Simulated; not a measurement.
# GePd (Pm-3m): a series of runs

The runs below take GePd through single point, with PBE.

Everything below comes from runs of the program. Logs are shortened: lines on timing, memory, paths and dates and some standing lists are left out, and cuts for length are marked.

## Step 1: The structure

It takes space group Pm-3m (No. 221, cubic). Conventional cell: a = 3.172 Å, b = 3.172 Å, c = 3.172 Å, α = 90.00°, β = 90.00°, γ = 90.00°. Around Ge (site symmetry m-3m) lie 8 Pd at 2.75 Å. Pd (site symmetry m-3m) is surrounded by 8 Ge at 2.75 Å.

The cell was built by a generator and needn't be a form met in nature.

## Step 2: Single point, PBE

input.yaml reads:

```yaml
crystal:
  lattice:
    - [3.17167, 0.0, 0.0]
    - [0.0, 3.17167, 0.0]
    - [0.0, 0.0, 3.17167]
  atoms:
    - { symbol: Ge, position: [0.0, 0.0, 0.0] }
    - { symbol: Pd, position: [0.5, 0.5, 0.5] }
hamiltonian:
  xc: pbe
  pseudopotentials: { kind: paw }
kpoints:
  mp_grid: { grid: [8, 8, 8] }
scf:
  occupations: { method: gaussian, width: 0.013 }
output:
  forces: true
  stress: true
  eigenvalues: true
  write_density: true
  write_potential: true
  elf: true
  volumetric_format: npy
```

Potentials or basis: built-in PAW.

Command:

```
dft run input.yaml --threads 2 --pin off --max-ram 5632MiB --backend cpu --events-out ev --progress --plain --runs-dir out
```

What it wrote:

```text
Warning: RAYON_NUM_THREADS=2 ignored (pool sized by the plan → 2); use --threads N
Engine: dft, x86_64-unknown-linux-gnu
Pseudopotentials: kind: paw
Pseudopotential: Ge, paw, valence charge 14, recommended cutoff 420 eV (normal), Ge.paw
Pseudopotential: Pd, paw, valence charge 18, recommended cutoff 420 eV (normal), Pd.paw
Functional definition: PBE
  parameter kappa = 0.804
  parameter beta = 0.06672455060314922
  exchange = pbe_x(kappa = kappa, mu = beta*pi^2/3)
  correlation = pbe_c(beta = beta)
Crystal: 2 atoms, lattice volume = 31.905 Å³
Basis set: ecut = 420 eV, 619 PW (Γ), exchange–correlation on 48×48×48 points (8 copies of the dense FFT grid, shifted against one another)
Bands: 20, of which v1, the nominal top of the filled ones, is band 16 counted from 1 (15 counted from 0)
Symmetry: 48 space group operations
Space group: Pm-3m (ITA 221), of the structure as read, at distance tolerance 3.2e-5 Å
k-points: 35 of 512
Non-local potential: Ge, projectors of the file, l = 0: 2, l = 1: 2, l = 2: 3, l = 3: 1
Non-local potential: Pd, projectors of the file, l = 0: 2, l = 1: 2, l = 2: 2, l = 3: 1
PAW form: soft (Blöchl's): semilocal exchange-correlation on the pseudo side does not see the compensation charge
PAW one-centre angular grid: Ge, 590 points (default); XC on 64 Gauss nodes
PAW one-centre angular grid: Pd, 590 points (default); XC on 64 Gauss nodes
Initial density: superposition of atomic densities (neutral atoms: chi_scale 0, normalization atom), corrected by the library's trained network
Initial wavefunctions: pseudopotential atomic-orbital guess
Functional: x = pbe(κ = 0.804, μ = 0.2195149727645171), c = pbe(β = 0.06672455060314922)
SCF iter   1: F=—  HF=-11268.342022 eV  |F-HF|=—  |Δ(HF+E_count)|=         —  Δρ=1.79e-3  dr2=7.70e-4  ethr=1.77e-3  ⟨swp⟩=5.8  Hψ=3190  notcnv=0
preconditioner: auto → none  [insulator: Δε(μ)=0.138 eV  Ē_g=17.900 eV  σ=0.013 eV  W_gap=0.75  n_scr=6 (ndim 8)  ℏωp=32.2 eV  f_vac=0.000  D(μ)=1.62/eV (n_scr^D=18)  ε∞_Penn≈4.2]
SCF iter   2: F=—  HF=-11268.342580 eV  |F-HF|=—  |Δ(HF+E_count)|=   5.59e-4  Δρ=7.26e-4  dr2=6.97e-5  ethr=2.41e-6  ⟨swp⟩=2.2  Hψ=1346  notcnv=0  defer=8
SCF iter   3: F=—  HF=-11268.342624 eV  |F-HF|=—  |Δ(HF+E_count)|=   4.34e-5  Δρ=2.11e-4  dr2=7.26e-6  ethr=2.18e-7  ⟨swp⟩=2.7  Hψ=1106  notcnv=0  defer=8
iter 4 did not close the SCF: its close was put off for the readings that it lacked (scf_convergence_deferred on its scf_iter line)
SCF iter   4: F=-11268.342629 eV  HF=-11268.342629 eV  |F-HF|=5.52e-8  |Δ(HF+E_count)|=   5.70e-6  Δρ=2.55e-5  dr2=7.25e-8  ethr=2.27e-8  ⟨swp⟩=2.0  Hψ=1051  notcnv=0  defer=8
iter 5 did not close the SCF: its close was put off for the readings that it lacked (scf_convergence_deferred on its scf_iter line)
SCF iter   5: F=-11268.342629 eV  HF=-11268.342629 eV  |F-HF|=5.19e-9  |Δ(HF+E_count)|=   7.91e-8  Δρ=7.28e-6  dr2=5.26e-9  ethr=2.27e-10  ⟨swp⟩=2.0  Hψ=1118  notcnv=0  defer=8
SCF iter   6: F=-11268.342629 eV  HF=-11268.342629 eV  |F-HF|=1.47e-10  |Δ(HF+E_count)|=   2.59e-9  Δρ=1.05e-6  dr2=3.21e-10  ethr=1.65e-11  ⟨swp⟩=4.5  Hψ=3712  notcnv=0
SCF 1 converged in 6 iterations: F = -11268.342629 eV  dr2 = 3.21e-10
SCF converged after 6 iterations
Free energy (F): -11268.342629 eV
Harris-Foulkes:  -11268.342629 eV  (|F-HF|=1.47e-10)
Internal energy: -11268.342492 eV  (E = F + TS)
E sigma→0 (E₀):  -11268.342561 eV
Entropy (-TS):   -0.000137 eV (-0.068 meV/atom)
Fermi energy:    16.246715 eV
--- Per-component energies (eV) ---
  E_band       = -255.444934
  E_kinetic    = 625.757236
  E_local      = -3897.301769  (includes V_loc(G=0)·N_el)
  E_nonlocal   = 634.340781
  E_hartree    = 1649.175632
  E_xc         = -244.699984
  E_vxc        = -276.811830  (∫ρ·V_xc dr)
  E_paw        = -5768.911934  (= ΣΔE_a)
  E_vpaw       = -639.781855  (= ΣTr[D̂ρ^β])
  E_aug_tail   = 0.000524  (compensation charges beyond the density's cutoff)
  E_ewald      = -4266.702979
  E_smearing   = -0.000137  (= −TS)
  E_closure    = -0.000000  (closes the sum)
  Σ components = -11268.342629   (vs F -11268.342629, Δ=0.00e0)
--- Forces (eV/Å), atoms counted from 1 ---
  atom   1  Ge     0.00000000     0.00000000     0.00000000
  atom   2  Pd     0.00000000    -0.00000000    -0.00000000
  max |Σ_I F_I| component: 8.68e-30 eV/Å
--- Stress (GPa, compression-positive) ---
        0.438142      -0.000000       0.000000
        0.000000       0.438142      -0.000000
        0.000000       0.000000       0.438142
  P = ⅓ Tr σ = 0.4381 GPa (4.381 kbar)
--- Band table (eV; the first three rows and the last of 35) ---
  k-point 0: bands = ["-68.4119", "-34.1435", "-34.1435", "-34.1435", "-8.5351", "-8.5351", "-8.4832", "-8.4832", "-8.4832", "4.2068", "11.9925", "11.9925", "13.8973", "13.8973", "13.8973", "18.5361", "18.5361", "18.5361", "22.5692", "25.6080"]
  k-point 1: bands = ["-68.4116", "-34.1503", "-34.1430", "-34.1430", "-8.5345", "-8.5271", "-8.4852", "-8.4852", "-8.4828", "4.4390", "11.9844", "12.0380", "13.6674", "13.6674", "13.9074", "17.1450", "19.0081", "19.0081", "23.3828", "25.4175"]
  k-point 2: bands = ["-68.4107", "-34.1667", "-34.1417", "-34.1417", "-8.5330", "-8.5078", "-8.4903", "-8.4903", "-8.4818", "5.1124", "11.5867", "12.1514", "13.2129", "13.2129", "13.9319", "15.4972", "20.1815", "20.1815", "23.9968", "24.9513"]
  k-point 34: bands = ["-68.4047", "-34.1807", "-34.1807", "-34.1807", "-8.5154", "-8.5154", "-8.5154", "-8.4485", "-8.4485", "10.5739", "10.5739", "10.5739", "11.1645", "14.6870", "14.6870", "19.3173", "19.3173", "19.3173", "19.4681", "19.4681"]
```

It took 2.4 s on 2 threads of Intel Xeon at 2.50GHz (Skylake/Cascade Lake), shared host; peak memory 0.33 GiB.

Results:

- Free energy: -11268.3426 eV
- Pressure: 0.4 GPa
- Band gap on the k mesh: none (metal or under the smearing width)

## Step 3: Single point, PBE

Edit input.yaml of step 2 so:

```diff
@@ -14,3 +14,3 @@
 scf:
-  occupations: { method: gaussian, width: 0.013 }
+  occupations: { method: gaussian, width: 0.014 }
 output:
@@ -19,5 +19 @@
   eigenvalues: true
-  write_density: true
-  write_potential: true
-  elf: true
-  volumetric_format: npy
```

Potentials or basis: built-in PAW.

Command:

```
dft run input.yaml --threads 2 --pin off --max-ram 5632MiB --backend cpu --events-out ev --progress --plain --runs-dir out
```

What it wrote:

```text
Warning: RAYON_NUM_THREADS=2 ignored (pool sized by the plan → 2); use --threads N
[... 9 set-up lines as earlier in the session ...]
Crystal: 2 atoms, lattice volume = 31.905 Å³
Basis set: ecut = 420 eV, 619 PW (Γ), exchange–correlation on 48×48×48 points (8 copies of the dense FFT grid, shifted against one another)
Bands: 20, of which v1, the nominal top of the filled ones, is band 16 counted from 1 (15 counted from 0)
[... 2 set-up lines as earlier in the session ...]
k-points: 35 of 512
[... 8 set-up lines as earlier in the session ...]
SCF iter   1: F=—  HF=-11268.342032 eV  |F-HF|=—  |Δ(HF+E_count)|=         —  Δρ=1.79e-3  dr2=7.70e-4  ethr=1.77e-3  ⟨swp⟩=5.8  Hψ=3190  notcnv=0
preconditioner: auto → none  [insulator: Δε(μ)=0.138 eV  Ē_g=17.900 eV  σ=0.014 eV  W_gap=0.75  n_scr=6 (ndim 8)  ℏωp=32.2 eV  f_vac=0.000  D(μ)=1.50/eV (n_scr^D=18)  ε∞_Penn≈4.2]
SCF iter   2: F=—  HF=-11268.342591 eV  |F-HF|=—  |Δ(HF+E_count)|=   5.59e-4  Δρ=7.26e-4  dr2=6.97e-5  ethr=2.41e-6  ⟨swp⟩=2.2  Hψ=1318  notcnv=0  defer=6
SCF iter   3: F=—  HF=-11268.342634 eV  |F-HF|=—  |Δ(HF+E_count)|=   4.34e-5  Δρ=2.11e-4  dr2=7.26e-6  ethr=2.18e-7  ⟨swp⟩=2.7  Hψ=1106  notcnv=0  defer=6
iter 4 did not close the SCF: its close was put off for the readings that it lacked (scf_convergence_deferred on its scf_iter line)
SCF iter   4: F=-11268.342640 eV  HF=-11268.342640 eV  |F-HF|=5.53e-8  |Δ(HF+E_count)|=   5.70e-6  Δρ=2.55e-5  dr2=7.24e-8  ethr=2.27e-8  ⟨swp⟩=2.0  Hψ=1052  notcnv=0  defer=6
iter 5 did not close the SCF: its close was put off for the readings that it lacked (scf_convergence_deferred on its scf_iter line)
SCF iter   5: F=-11268.342640 eV  HF=-11268.342640 eV  |F-HF|=5.11e-9  |Δ(HF+E_count)|=   7.93e-8  Δρ=7.27e-6  dr2=5.25e-9  ethr=2.26e-10  ⟨swp⟩=2.0  Hψ=1118  notcnv=0  defer=6
SCF iter   6: F=-11268.342640 eV  HF=-11268.342640 eV  |F-HF|=1.47e-10  |Δ(HF+E_count)|=   2.62e-9  Δρ=1.05e-6  dr2=3.21e-10  ethr=1.64e-11  ⟨swp⟩=2.5  Hψ=2175  notcnv=0
SCF 1 converged in 6 iterations: F = -11268.342640 eV  dr2 = 3.21e-10
SCF converged after 6 iterations
Free energy (F): -11268.342640 eV
Harris-Foulkes:  -11268.342640 eV  (|F-HF|=1.47e-10)
Internal energy: -11268.342492 eV  (E = F + TS)
E sigma→0 (E₀):  -11268.342566 eV
Entropy (-TS):   -0.000147 eV (-0.074 meV/atom)
Fermi energy:    16.246238 eV
--- Per-component energies (eV) ---
  E_band       = -255.444931
  E_kinetic    = 625.757238
  E_local      = -3897.301769  (includes V_loc(G=0)·N_el)
  E_nonlocal   = 634.340781
  E_hartree    = 1649.175632
  E_xc         = -244.699984
  E_vxc        = -276.811830  (∫ρ·V_xc dr)
  E_paw        = -5768.911935  (= ΣΔE_a)
  E_vpaw       = -639.781854  (= ΣTr[D̂ρ^β])
  E_aug_tail   = 0.000524  (compensation charges beyond the density's cutoff)
  E_ewald      = -4266.702979
  E_smearing   = -0.000147  (= −TS)
  E_closure    = -0.000000  (closes the sum)
  Σ components = -11268.342640   (vs F -11268.342640, Δ=0.00e0)
--- Forces (eV/Å), atoms counted from 1 ---
  atom   1  Ge    -0.00000000     0.00000000    -0.00000000
  atom   2  Pd     0.00000000    -0.00000000    -0.00000000
  max |Σ_I F_I| component: 1.03e-28 eV/Å
--- Stress (GPa, compression-positive) ---
        0.438145       0.000000       0.000000
        0.000000       0.438145      -0.000000
        0.000000      -0.000000       0.438145
  P = ⅓ Tr σ = 0.4381 GPa (4.381 kbar)
--- Band table (eV; the first three rows and the last of 35) ---
  k-point 0: bands = ["-68.4119", "-34.1435", "-34.1435", "-34.1435", "-8.5351", "-8.5351", "-8.4832", "-8.4832", "-8.4832", "4.2068", "11.9925", "11.9925", "13.8973", "13.8973", "13.8973", "18.5361", "18.5361", "18.5361", "22.5692", "25.6080"]
  k-point 1: bands = ["-68.4116", "-34.1503", "-34.1430", "-34.1430", "-8.5345", "-8.5271", "-8.4852", "-8.4852", "-8.4828", "4.4390", "11.9844", "12.0380", "13.6674", "13.6674", "13.9074", "17.1450", "19.0081", "19.0081", "23.3828", "25.4175"]
  k-point 2: bands = ["-68.4107", "-34.1667", "-34.1417", "-34.1417", "-8.5330", "-8.5078", "-8.4903", "-8.4903", "-8.4818", "5.1124", "11.5867", "12.1514", "13.2129", "13.2129", "13.9319", "15.4972", "20.1815", "20.1815", "23.9968", "24.9513"]
  k-point 34: bands = ["-68.4047", "-34.1807", "-34.1807", "-34.1807", "-8.5154", "-8.5154", "-8.5154", "-8.4485", "-8.4485", "10.5739", "10.5739", "10.5739", "11.1645", "14.6870", "14.6870", "19.3173", "19.3173", "19.3173", "19.4681", "19.4681"]
```

Wall time 1.8 s (2 threads of Intel Xeon at 2.50GHz (Skylake/Cascade Lake), shared host); peak memory 0.33 GiB.

What came out:

* Free energy: -11268.3426 eV
* Pressure: 0.4 GPa
* Band gap on the k mesh: none (metal or under the smearing width)

Levels at points of the mesh, in eV from the Fermi level:
```csv
k point,band 12,band 13,band 14,band 15,band 16,band 17,band 18,band 19,band 20
"(0.00, 0.00, 0.00)",-4.25,-2.35,-2.35,-2.35,2.29,2.29,2.29,6.32,9.36
"(0.00, 0.00, -0.50)",-3.93,-3.54,-3.54,-2.28,-1.14,6.35,6.35,8.04,8.54
"(0.00, -0.50, -0.50)",-3.58,-3.58,-2.98,-2.98,-1.60,-0.48,2.29,5.47,11.82
"(-0.50, -0.50, -0.50)",-5.67,-5.08,-1.56,-1.56,3.07,3.07,3.07,3.22,3.22
```

## Step 4: Single point, PBE

Edit input.yaml of step 3 so:

```diff
@@ -14,3 +14,3 @@
 scf:
-  occupations: { method: gaussian, width: 0.014 }
+  occupations: { method: gaussian, width: 0.015 }
 output:
```

Command:

```
dft run input.yaml --threads 2 --pin off --max-ram 5632MiB --backend cpu --events-out ev --progress --plain --runs-dir out
```

It took 1.7 s on 2 threads of Intel Xeon at 2.50GHz (Skylake/Cascade Lake), shared host; peak memory 0.33 GiB.

Results (log left out):

```
Free energy            : -11268.3427 eV
Pressure               : 0.4 GPa
Band gap on the k mesh : none (metal or under the smearing width)
```

Levels at points of the mesh, in eV from the Fermi level:
```csv
k point,band 13,band 14,band 15,band 16,band 17,band 18,band 19,band 20
"(0.00, 0.00, 0.00)",-2.35,-2.35,-2.35,2.29,2.29,2.29,6.32,9.36
"(0.00, 0.00, -0.50)",-3.54,-3.54,-2.28,-1.14,6.35,6.35,8.04,8.54
"(0.00, -0.50, -0.50)",-3.57,-2.98,-2.98,-1.60,-0.48,2.29,5.47,11.82
"(-0.50, -0.50, -0.50)",-5.08,-1.56,-1.56,3.07,3.07,3.07,3.22,3.22
```

## Step 5: Single point, PBE

Edit input.yaml of step 4 so:

```diff
@@ -14,3 +14,3 @@
 scf:
-  occupations: { method: gaussian, width: 0.015 }
+  occupations: { method: gaussian, width: 0.016 }
 output:
@@ -19 +19,5 @@
   eigenvalues: true
+  write_density: true
+  write_potential: true
+  elf: true
+  volumetric_format: npy
```

Potentials or basis: built-in PAW.

Command:

```
dft run input.yaml --threads 2 --pin off --max-ram 5632MiB --backend cpu --events-out ev --progress --plain --runs-dir out
```

What it wrote:

```text
Warning: RAYON_NUM_THREADS=2 ignored (pool sized by the plan → 2); use --threads N
[... 9 set-up lines as earlier in the session ...]
Crystal: 2 atoms, lattice volume = 31.905 Å³
Basis set: ecut = 420 eV, 619 PW (Γ), exchange–correlation on 48×48×48 points (8 copies of the dense FFT grid, shifted against one another)
Bands: 20, of which v1, the nominal top of the filled ones, is band 16 counted from 1 (15 counted from 0)
[... 2 set-up lines as earlier in the session ...]
k-points: 35 of 512
[... 8 set-up lines as earlier in the session ...]
SCF iter   1: F=—  HF=-11268.342053 eV  |F-HF|=—  |Δ(HF+E_count)|=         —  Δρ=1.79e-3  dr2=7.70e-4  ethr=1.77e-3  ⟨swp⟩=5.8  Hψ=3190  notcnv=0
preconditioner: auto → none  [insulator: Δε(μ)=0.138 eV  Ē_g=17.900 eV  σ=0.016 eV  W_gap=0.75  n_scr=6 (ndim 8)  ℏωp=32.2 eV  f_vac=0.000  D(μ)=1.32/eV (n_scr^D=6)  ε∞_Penn≈4.2]
SCF iter   2: F=—  HF=-11268.342612 eV  |F-HF|=—  |Δ(HF+E_count)|=   5.59e-4  Δρ=7.26e-4  dr2=6.97e-5  ethr=2.41e-6  ⟨swp⟩=2.2  Hψ=1303  notcnv=0  defer=3
SCF iter   3: F=—  HF=-11268.342655 eV  |F-HF|=—  |Δ(HF+E_count)|=   4.33e-5  Δρ=2.11e-4  dr2=7.24e-6  ethr=2.18e-7  ⟨swp⟩=2.7  Hψ=1106  notcnv=0  defer=3
iter 4 did not close the SCF: its close was put off for the readings that it lacked (scf_convergence_deferred on its scf_iter line)
SCF iter   4: F=-11268.342661 eV  HF=-11268.342661 eV  |F-HF|=5.62e-8  |Δ(HF+E_count)|=   5.70e-6  Δρ=2.54e-5  dr2=7.15e-8  ethr=2.26e-8  ⟨swp⟩=2.1  Hψ=1058  notcnv=0  defer=3
iter 5 did not close the SCF: its close was put off for the readings that it lacked (scf_convergence_deferred on its scf_iter line)
SCF iter   5: F=-11268.342661 eV  HF=-11268.342661 eV  |F-HF|=5.87e-9  |Δ(HF+E_count)|=   7.97e-8  Δρ=7.19e-6  dr2=5.26e-9  ethr=2.23e-10  ⟨swp⟩=2.0  Hψ=1118  notcnv=0  defer=3
SCF iter   6: F=-11268.342661 eV  HF=-11268.342661 eV  |F-HF|=1.55e-10  |Δ(HF+E_count)|=   2.14e-9  Δρ=1.05e-6  dr2=3.18e-10  ethr=1.64e-11  ⟨swp⟩=4.5  Hψ=3711  notcnv=0
SCF 1 converged in 6 iterations: F = -11268.342661 eV  dr2 = 3.18e-10
SCF converged after 6 iterations
Free energy (F): -11268.342661 eV
Harris-Foulkes:  -11268.342661 eV  (|F-HF|=1.55e-10)
Internal energy: -11268.342492 eV  (E = F + TS)
E sigma→0 (E₀):  -11268.342577 eV
Entropy (-TS):   -0.000169 eV (-0.084 meV/atom)
Fermi energy:    16.245284 eV
--- Per-component energies (eV) ---
  E_band       = -255.444930
  E_kinetic    = 625.757237
  E_local      = -3897.301769  (includes V_loc(G=0)·N_el)
  E_nonlocal   = 634.340782
  E_hartree    = 1649.175632
  E_xc         = -244.699984
  E_vxc        = -276.811830  (∫ρ·V_xc dr)
  E_paw        = -5768.911935  (= ΣΔE_a)
  E_vpaw       = -639.781854  (= ΣTr[D̂ρ^β])
  E_aug_tail   = 0.000524  (compensation charges beyond the density's cutoff)
  E_ewald      = -4266.702979
  E_smearing   = -0.000169  (= −TS)
  E_closure    = 0.000000  (closes the sum)
  Σ components = -11268.342661   (vs F -11268.342661, Δ=0.00e0)
--- Forces (eV/Å), atoms counted from 1 ---
  atom   1  Ge    -0.00000000     0.00000000    -0.00000000
  atom   2  Pd    -0.00000000     0.00000000     0.00000000
  max |Σ_I F_I| component: 7.63e-30 eV/Å
--- Stress (GPa, compression-positive) ---
        0.438143       0.000000       0.000000
        0.000000       0.438143      -0.000000
        0.000000      -0.000000       0.438143
  P = ⅓ Tr σ = 0.4381 GPa (4.381 kbar)
--- Band table (eV; the first three rows and the last of 35) ---
  k-point 0: bands = ["-68.4119", "-34.1435", "-34.1435", "-34.1435", "-8.5351", "-8.5351", "-8.4832", "-8.4832", "-8.4832", "4.2068", "11.9925", "11.9925", "13.8973", "13.8973", "13.8973", "18.5361", "18.5361", "18.5361", "22.5692", "25.6080"]
  k-point 1: bands = ["-68.4116", "-34.1503", "-34.1430", "-34.1430", "-8.5345", "-8.5271", "-8.4852", "-8.4852", "-8.4828", "4.4390", "11.9844", "12.0380", "13.6674", "13.6674", "13.9074", "17.1450", "19.0081", "19.0081", "23.3828", "25.4175"]
  k-point 2: bands = ["-68.4107", "-34.1667", "-34.1417", "-34.1417", "-8.5330", "-8.5078", "-8.4903", "-8.4903", "-8.4818", "5.1124", "11.5867", "12.1514", "13.2129", "13.2129", "13.9319", "15.4972", "20.1815", "20.1815", "23.9968", "24.9513"]
  k-point 34: bands = ["-68.4047", "-34.1807", "-34.1807", "-34.1807", "-8.5154", "-8.5154", "-8.5154", "-8.4485", "-8.4485", "10.5739", "10.5739", "10.5739", "11.1645", "14.6870", "14.6870", "19.3173", "19.3173", "19.3173", "19.4681", "19.4681"]
```

v_z.tsv:

```text
# z_ang	v_es[eV]	v_tot[eV]
# format = dft-planar-average/11
# xc	pbe
# density_cutoff_ev	1680
# datasets	Ge=:simpson_from_first_knot:soft	Pd=:simpson_from_first_knot:soft
# lattice	3.171670000	0.000000000	0.000000000
# lattice	0.000000000	3.171670000	0.000000000
# lattice	0.000000000	0.000000000	3.171670000
# sites	2
# site	32	0.000000000	0.000000000	0.000000000
# site	46	1.585835000	1.585835000	1.585835000
0.000000	7.476269e0	-4.191144e0
0.132153	7.700328e0	-3.918810e0
0.264306	8.324027e0	-3.157377e0
0.396459	9.195799e0	-2.091454e0
0.528612	1.013418e1	-9.859798e-1
0.660765	1.085714e1	-2.728470e-1
[... 16 lines left out ...]
2.907364	8.324027e0	-3.157377e0
3.039517	7.700328e0	-3.918810e0
```

It took 2.1 s on 2 threads of Intel Xeon at 2.50GHz (Skylake/Cascade Lake), shared host; peak memory 0.33 GiB.

Results:

- Free energy: -11268.3427 eV
- Pressure: 0.4 GPa
- Band gap on the k mesh: none (metal or under the smearing width)

## Step 6: Overview

| smearing | gap on the mesh (eV) | pressure (GPa) |
| --- | --- | --- |
| gaussian 0.013 eV | none | 0.4 |
| gaussian 0.014 eV | none | 0.4 |
| gaussian 0.015 eV | none | 0.4 |
| gaussian 0.016 eV | none | 0.4 |

Alike in all rows: task single point; level PBE; potentials or basis built-in PAW; no spin polarisation; cell as given; k mesh 8 × 8 × 8; cutoff (eV) 420.

Every run on the cell as given and a fine mesh finds a metal.

Total energies depend on the potentials used, so only differences within one code and one set of settings carry meaning.
